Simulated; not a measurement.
An input:

```yaml
crystal:
  lattice:
    - [0.0, 2.6151647068, 2.6151647068]
    - [2.6151647068, 0.0, 2.6151647068]
    - [2.6151647068, 2.6151647068, 0.0]
  atoms:
    - { symbol: Yb, position: [0.0, 0.0, 0.0] }
hamiltonian:
  xc: pbe
  pseudopotentials:
    kind: paw
    paw:
      Yb: "pseudopotentials/Yb.paw"
basis:
  ecutwfc: 420
  fft_grid_basis: typed
kpoints:
  mp_grid: { grid: [10, 10, 10], shift: [0, 0, 0] }
magnetization:
  spin_polarized: false
scf:
  occupations: { method: methfessel_paxton, width: 0.1 }
  lower_state_search: "off"
output:
  stress: true
```

and its output:

```
Engine: dft, x86_64-unknown-linux-gnu
Pseudopotentials: kind: paw
Pseudopotential: Yb, paw, valence charge 24, recommended cutoff 420 eV (normal) 
Functional definition: PBE
  parameter kappa = 0.804
  parameter beta = 0.06672455060314922
  exchange = pbe_x(kappa = kappa, mu = beta*pi^2/3)
  correlation = pbe_c(beta = beta)
Crystal: 1 atoms, lattice volume = 35.771 Å³
Basis set: ecut = 420 eV, 725 PW (Γ)
Bands: 16, of which v1, the nominal top of the filled ones, is band 12 counted from 1 (11 counted from 0)
Symmetry: 48 space group operations
Space group: Fm-3m (ITA 225), of the structure as read, at distance tolerance 3.3e-5 Å
k-points: 47 of 1000
Non-local potential: Yb, projectors of the file, l = 0: 3, l = 1: 2, l = 2: 2, l = 3: 3
PAW form: soft (Blöchl's): semilocal exchange-correlation on the pseudo side does not see the compensation charge
PAW one-centre angular grid: Yb, 590 points (default); XC on 64 Gauss nodes
Initial density: superposition of atomic densities (chi_scale 0.1, normalization cell)
Initial wavefunctions: pseudopotential atomic-orbital guess
Functional: x = pbe(κ = 0.804, μ = 0.2195149727645171), c = pbe(β = 0.06672455060314922)
SCF iter   1: F=—  HF=-13795.057454 eV  |F-HF|=—  |Δ(HF+E_count)|=         —  Δρ=3.35e-2  dr2=3.09e-1  ethr=3.10e-3  ⟨swp⟩=4.9  Hψ=3533  notcnv=0
SCF iter   2: F=—  HF=-13795.021656 eV  |F-HF|=—  |Δ(HF+E_count)|=   3.58e-2  S|Δr|=    0.00e0  Δρ=4.01e-3  dr2=5.85e-3  ethr=1.29e-3  ⟨swp⟩=2.1  Hψ=1649  notcnv=0
SCF iter   3: F=—  HF=-13795.024051 eV  |F-HF|=—  |Δ(HF+E_count)|=   2.39e-3  S|Δr|=    0.00e0  Δρ=2.37e-3  dr2=1.81e-3  ethr=2.44e-5  ⟨swp⟩=2.0  Hψ=1314  notcnv=0
SCF iter   4: F=—  HF=-13795.025884 eV  |F-HF|=—  |Δ(HF+E_count)|=   1.83e-3  S|Δr|=    0.00e0  Δρ=9.69e-4  dr2=3.04e-4  ethr=7.54e-6  ⟨swp⟩=2.1  Hψ=882  notcnv=0
SCF iter   5: F=—  HF=-13795.025859 eV  |F-HF|=—  |Δ(HF+E_count)|=   2.46e-5  S|Δr|=    0.00e0  Δρ=1.41e-4  dr2=5.39e-6  ethr=1.27e-6  ⟨swp⟩=2.0  Hψ=1267  notcnv=0
SCF iter   6: F=—  HF=-13795.025861 eV  |F-HF|=—  |Δ(HF+E_count)|=   1.28e-6  S|Δr|=    0.00e0  Δρ=2.38e-5  dr2=9.48e-8  ethr=4.17e-10  ⟨swp⟩=5.4  Hψ=3906  notcnv=0
SCF iter   7: F=-13795.025861 eV  HF=-13795.025861 eV  |F-HF|=6.26e-9  |Δ(HF+E_count)|=   1.57e-8  S|Δr|=    0.00e0  Δρ=3.66e-6  dr2=5.26e-9  ethr=3.95e-10  ⟨swp⟩=3.9  Hψ=2910  notcnv=0
SCF 1 converged in 7 iterations: F = -13795.025861 eV  dr2 = 5.26e-9
SCF converged after 7 iterations
Stability not checked: this state was not tested for a lower state beside it, because cold or Methfessel-Paxton smearing, or corrected tetrahedra, fill the levels in a way that the test cannot read (fill_not_monotonic; see scf.lower_state_search)
Free energy (F): -13795.025861 eV
Harris-Foulkes:  -13795.025861 eV  (|F-HF|=6.26e-9)
Internal energy: -13795.025992 eV  (E = F + TS)
E sigma→0 (E₀):  -13795.025893 eV
Entropy (-TS):   0.000131 eV (0.131 meV/atom)
Fermi energy:    10.723621 eV
Step filling:    the computed levels leave a gap of 0.0228 eV = 0.2 smearing widths at the electron count; against every level under it full and every level over it empty, smearing changes F+E_penalty+E_count by -0.350 meV and its σ→0 estimate by -0.383 meV
--- Per-component energies (eV) ---
  E_band       = 1.365889
  E_kinetic    = 353.702276
  E_local      = -6277.955653  (includes V_loc(G=0)·N_el)
  E_nonlocal   = 551.186493
  E_hartree    = 2730.715958
  E_xc         = -162.796143
  E_vxc        = -202.660316  (∫ρ·V_xc dr)
  E_paw        = -7354.568344  (= ΣΔE_a)
  E_vpaw       = 115.653611  (= ΣTr[D̂ρ^β])
  E_aug_tail   = 0.000003  (compensation charges beyond the density's cutoff)
  E_ewald      = -3635.310583
  E_smearing   = 0.000131  (= −TS)
  E_closure    = 0.000000  (closes the sum)
  Σ components = -13795.025861   (vs F -13795.025861, Δ=0.00e0)
--- Stress (GPa, compression-positive) ---
       -0.083766       0.000000       0.000000
        0.000000      -0.083766       0.000000
       -0.000000       0.000000      -0.083766
  P = ⅓ Tr σ = -0.0838 GPa (-0.838 kbar)
```

Launched by

```sh
dft run input.yaml --threads 1 --pin off --max-ram 3584MiB --backend cpu --events-out ev --progress --plain --runs-dir out
```

On 1 thread of Intel(R) Xeon(R) Platinum 8259CL CPU @ 2.50GHz (Skylake/Cascade Lake) (shared host) this took about 2.3 s of wall time and 2.3 s of CPU time.
